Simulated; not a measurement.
The elements of this relaxed trial crystal are hidden behind letters.

```
lattice vectors (Å)
   2.9802    0.0000    0.0000
  -1.4901    2.5810    0.0000
   0.0000    0.0000   12.7202
fractional positions
X 0.0000 0.0000 0.7530
Z 0.0000 0.0000 0.2730
Z 0.3333 0.6667 0.0059
Z 0.3333 0.6667 0.5418
Q 0.0000 0.0000 0.9046
Q 0.0000 0.0000 0.4306
Q 0.3333 0.6667 0.6855
Q 0.3333 0.6667 0.1656
```

These are results of DFT PBE, scalar-relativistic, plane waves, PAW, not measurements. The final run on the 8-atom cell used 420 eV, a Γ-centred 12×12×4 mesh, 0.10 eV smearing and no spin polarisation.

| Item | Value |
| --- | --- |
| Space group | P3m1 (No. 156) |
| Conventional cell | a = 2.980 Å, c = 12.720 Å |
| Volume per atom | 12.23 Å³ |
| Density | 10.42 g/cm³ |
| Energy over the elements | −1.82 eV/atom |
| Gap on the 12×12×4 mesh of the 8-atom cell | 0 eV (a metal) |

Energies are uncorrected and count from the elements' standard states at the same level.

Problem. X is an s-block element of period 2, Z is a d-block element of period 6 and Q is a p-block element of period 2. Which elements are they?

Solution. X = Li, Z = Ta, Q = O, so the formula is LiTa3O4. Density times volume gives a mean mass of 10.42 × 12.23/1.6605 = 76.7 u per atom, and this set has 76.7 u. Li is surrounded by 4 O at 1.92–1.93 Å, 6 Li at 2.98 Å and 3 Ta at 3.19 Å; around Ta on its first site lie 1 O at 2.01 Å, 3 O at 2.20 Å and 6 Ta at 2.98 Å; O on its first site has 1 Li at 1.93 Å and 3 Ta at 2.15 Å; 5 more sites not described. Other sets within the hints have nearly the same mass, so mass alone doesn't settle it; this one was computed.

These runs have no spin–orbit coupling, which can matter for Ta. The cell is a metal run without spin; a magnetic state may lie lower. A structure relaxed within its symmetry needn't be a true minimum.

Wall-clock times with 8 atoms in the input, where recorded: PBE single point (2 runs), 23 to 24 s each; PBE cell relaxation (2 runs), 89 s to 3.6 min each. They ran on one thread of Intel Xeon at 2.7 GHz. Launch command: `dft run input.yaml --threads 1 --pin off --max-ram 2560MiB --backend cpu --events-out ev --progress --plain --runs-dir out`. The times give a sense of scale, and aren't a controlled comparison. The hosts were shared, and the program was a development build.
